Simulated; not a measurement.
Input file of a DFT run on LuHg with the program:

```yaml
crystal:
  lattice:
    - [3.7727785831, 0.0, 0.0]
    - [0.0, 3.7727785831, 0.0]
    - [0.0, 0.0, 3.7727785831]
  atoms:
    - { symbol: Lu, position: [0.0, 0.0, 0.0] }
    - { symbol: Hg, position: [0.5, 0.5, 0.5] }
basis:
  ecutwfc: 420
  ecutrho_ratio: 4
kpoints:
  mp_grid: { grid: [10, 10, 10] }
hamiltonian:
  xc: pbe
scf:
  occupations: { method: gaussian, width: 0.05 }
output:
  forces: true
  stress: true
  eigenvalues: true
```

Launched as:
```sh
dft run input.yaml --threads 2 --pin off --max-ram 2662MiB --backend cpu --events-out ev --progress --plain --runs-dir out
```

The start was a prototype's sites filled with these elements; the Crystallography Open Database holds the compound in this structure.

Question: Before reading the output: what should come out?

Answer: Pressure -5.4 GPa, gap on the mesh zero (metallic) (PBE, scalar-relativistic).

Question: About how long does the run take on 2 threads of Arm Neoverse V1, on a shared host, and how much memory does it need?

Answer: About 2.8 s, with a peak of 0.37 GiB.

Output, machine lines left out:

```
Pseudopotentials: kind: paw
Pseudopotential: Lu, paw, valence charge 25, recommended cutoff 420 eV (normal), Lu.paw
Pseudopotential: Hg, paw, valence charge 20, recommended cutoff 420 eV (normal), Hg.paw
Crystal: 2 atoms, lattice volume = 53.701 Å³
Basis set: ecut = 420 eV, 1021 PW (Γ), exchange–correlation on 54×54×54 points (8 copies of the dense FFT grid, shifted against one another)
Bands: 27, of which v1, the nominal top of the filled ones, is band 23 counted from 1 (22 counted from 0)
Symmetry: 48 space group operations
Space group: Pm-3m (ITA 221), of the structure as read, at distance tolerance 3.8e-5 Å
k-points: 56 of 1000
Initial density: superposition of atomic densities (neutral atoms: chi_scale 0, normalization atom), corrected by the library's trained network
Initial wavefunctions: pseudopotential atomic-orbital guess
Functional: x = pbe(κ = 0.804, μ = 0.21951), c = pbe(β = 0.06672)
```

SCF trace (energy estimate counted from the last row):
```tsv
iteration	ΔE (eV)	density residual (eV)
1	-1.8e-03	3.25e-3
2	-4.2e-04	1.27e-3
3	-3.1e-04	3.41e-4
4	0.000	3.61e-5
5	-2.0e-06	2.50e-6
6	0.000	3.45e-7
7	0.000	3.14e-8
```

```
SCF 1 converged in 7 iterations: F = -28546.676925 eV  dr2 = 3.14e-8
SCF converged after 7 iterations
Free energy (F): -28546.676925 eV
E sigma→0 (E₀):  -28546.676115 eV
Entropy (-TS):   -0.001621 eV (-0.811 meV/atom)
Fermi energy:    14.433174 eV
--- Forces (eV/Å), atoms counted from 1 ---
  atom   1  Lu     0.00000000     0.00000000     0.00000000
  atom   2  Hg     0.00000000     0.00000000     0.00000000
--- Stress (GPa, compression-positive) ---
       -5.398003       0.000000       0.000000
        0.000000      -5.398003       0.000000
        0.000000       0.000000      -5.398003
  P = ⅓ Tr σ = -5.3980 GPa (-53.980 kbar)
--- Band table (eV; the first three rows and the last of 56) ---
  k-point 0: bands = ["-100.9407", "-49.3466", "-49.3466", "-49.3466", "-42.8495", "-13.4356", "-13.4356", "-13.4356", "6.3331", "6.8677", "6.8677", "7.3449", "7.3449", "7.3449", "8.4373", "8.4373", "8.4373", "8.4406", "8.4406", "8.4406", "8.4539", "14.8355", "14.8355", "18.2562", "18.2562", "18.2562", "18.4271"]
  k-point 1: bands = ["-100.9407", "-49.3468", "-49.3466", "-49.3466", "-42.8493", "-13.4460", "-13.4349", "-13.4349", "6.4647", "6.8772", "6.9105", "7.3306", "7.3306", "7.3462", "8.4381", "8.4390", "8.4390", "8.4395", "8.4439", "8.4439", "8.4579", "14.7104", "14.8217", "17.4202", "17.4202", "17.5927", "18.2360"]
  k-point 2: bands = ["-100.9407", "-49.3472", "-49.3466", "-49.3466", "-42.8486", "-13.4730", "-13.4329", "-13.4329", "6.7929", "6.9023", "7.0870", "7.2938", "7.2938", "7.3497", "8.4327", "8.4432", "8.4432", "8.4455", "8.4526", "8.4526", "8.4685", "13.9792", "14.7850", "16.6626", "16.6626", "17.1198", "18.1834"]
  k-point 55: bands = ["-100.9407", "-49.3481", "-49.3481", "-49.3481", "-42.8416", "-13.5190", "-13.5190", "-13.5190", "6.9985", "6.9985", "6.9985", "7.6966", "7.6966", "8.4010", "8.4339", "8.4339", "8.4339", "8.4554", "8.4554", "8.4554", "12.5282", "12.7370", "12.7370", "12.7370", "18.8229", "18.8229", "18.8229"]
```

Scalar-relativistic only: spin–orbit splittings of the heavy atoms' levels are missing.
